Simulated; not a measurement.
A plane-wave DFT run (scalar-relativistic PAW potentials unless the input names others): input and command.

```yaml
crystal:
  lattice:
    - [4.2398539209, 0.0, 0.0]
    - [-2.1199269605, 3.6718212039, 0.0]
    - [0.0, 0.0, 10.3825048462]
  atoms:
    - { symbol: Mg, position: [0.0, 0.0, -1.71175e-05] }
    - { symbol: Se, position: [0.0, 0.0, 0.2500171175] }
    - { symbol: Mg, position: [0.3333333333, 0.6666666667, 0.3333162159] }
    - { symbol: Se, position: [0.3333333333, 0.6666666667, 0.5833504508] }
    - { symbol: Mg, position: [0.6666666667, 0.3333333333, 0.6666495492] }
    - { symbol: Se, position: [0.6666666667, 0.3333333333, 0.9166837841] }
basis:
  ecutwfc: 420
kpoints:
  mp_grid: { grid: [2, 2, 1] }
hamiltonian:
  xc: pbe
scf:
  occupations: { method: gaussian, width: 0.02 }
output:
  forces: true
  eigenvalues: true
  stress: true
```

```bash
dft run input.yaml --threads 1 --pin off --max-ram 2560MiB --backend cpu --events-out ev --progress --plain --runs-dir out
```

Abridged log:
```
Basis set: ecut = 420 eV, 3185 PW (Γ), exchange–correlation on 60×60×144 points (8 copies of the dense FFT grid, shifted against one another)
Bands: 47, of which v1, the nominal top of the filled ones, is band 39 counted from 1 (38 counted from 0)
Symmetry: 18 space group operations
k-points: 2 of 4
SCF iter   1: F=—  HF=-22184.966712 eV  |F-HF|=—  |Δ(HF+E_count)|=         —  Δρ=4.88e-3  dr2=6.54e-2  ethr=1.77e-3  ⟨swp⟩=6.5  Hψ=392  notcnv=0
SCF iter   2: F=—  HF=-22184.954648 eV  |F-HF|=—  |Δ(HF+E_count)|=   1.21e-2  Δρ=2.49e-3  dr2=1.66e-2  ethr=8.38e-5  ⟨swp⟩=2.0  Hψ=131  notcnv=0  defer=5
SCF iter   3: F=—  HF=-22184.955361 eV  |F-HF|=—  |Δ(HF+E_count)|=   7.14e-4  Δρ=7.23e-4  dr2=1.41e-3  ethr=2.13e-5  ⟨swp⟩=2.5  Hψ=163  notcnv=0  defer=1
automatic band count: iteration 3 solves 45 bands in place of 47: the levels show a gap, and the empty bands left out lie too high to hold charge; the band table lists the bands solved (type scf.n_extra_bands for more)
SCF iter   4: F=—  HF=-22184.956086 eV  |F-HF|=—  |Δ(HF+E_count)|=   7.25e-4  Δρ=3.28e-4  dr2=2.40e-4  ethr=1.81e-6  ⟨swp⟩=2.0  Hψ=172  notcnv=0  defer=1
SCF iter   5: F=—  HF=-22184.956432 eV  |F-HF|=—  |Δ(HF+E_count)|=   3.46e-4  Δρ=6.40e-5  dr2=8.82e-6  ethr=3.07e-7  ⟨swp⟩=2.0  Hψ=122  notcnv=0  defer=1
SCF iter   6: F=—  HF=-22184.956480 eV  |F-HF|=—  |Δ(HF+E_count)|=   4.88e-5  Δρ=2.15e-5  dr2=5.55e-7  ethr=1.13e-8  ⟨swp⟩=2.0  Hψ=147  notcnv=0  defer=1
SCF iter   7: F=-22184.956482 eV  HF=-22184.956482 eV  |F-HF|=1.68e-7  |Δ(HF+E_count)|=   1.31e-6  Δρ=5.34e-6  dr2=6.87e-8  ethr=1.28e-10  ⟨swp⟩=20.5  Hψ=473  notcnv=0
SCF 1 converged in 7 iterations: F = -22184.956482 eV  dr2 = 6.87e-8
SCF converged after 7 iterations
Free energy (F): -22184.956482 eV
Harris-Foulkes:  -22184.956482 eV  (|F-HF|=1.68e-7)
Internal energy: -22184.956482 eV  (E = F + TS)
E sigma→0 (E₀):  -22184.956482 eV
Fermi energy:    5.332612 eV
--- Forces (eV/Å), atoms counted from 1 ---
  atom   1  Mg     0.00000000     0.00000000    -0.01370524
  atom   2  Se     0.00000000     0.00000000     0.01361410
  atom   3  Mg     0.00000000     0.00000000    -0.01370524
  atom   4  Se     0.00000000     0.00000000     0.01361410
  atom   5  Mg     0.00000000     0.00000000    -0.01370524
  atom   6  Se     0.00000000     0.00000000     0.01361410
--- Stress (GPa, compression-positive) ---
        2.875021       0.000000       0.000000
        0.000000       2.875021       0.000000
        0.000000       0.000000      -1.275111
  P = ⅓ Tr σ = 1.4916 GPa (14.916 kbar)
```

Apart from outputs, empty bands and the relaxation, which only the reference makes, the input differs from a reference run on usual settings in kpoints.mp_grid.grid: [6, 6, 3] → [2, 2, 1]. The reference, at the same geometry, ended its own course with pressure 0.00 GPa, largest force 0.000 eV/Å, gap on the mesh 2.54 eV. This run converged in 7 SCF iterations with an energy at zero smearing 203 meV/atom above the reference's, pressure 1.49 GPa, largest force 0.014 eV/Å, gap on the mesh 2.50 eV. Its k mesh is looser than usual, and the result moved.

It took 1.5 s on 1 thread of AMD EPYC 7R43 64-Core Processor (Zen 3), with other jobs on the host, peak memory 0.47 GiB.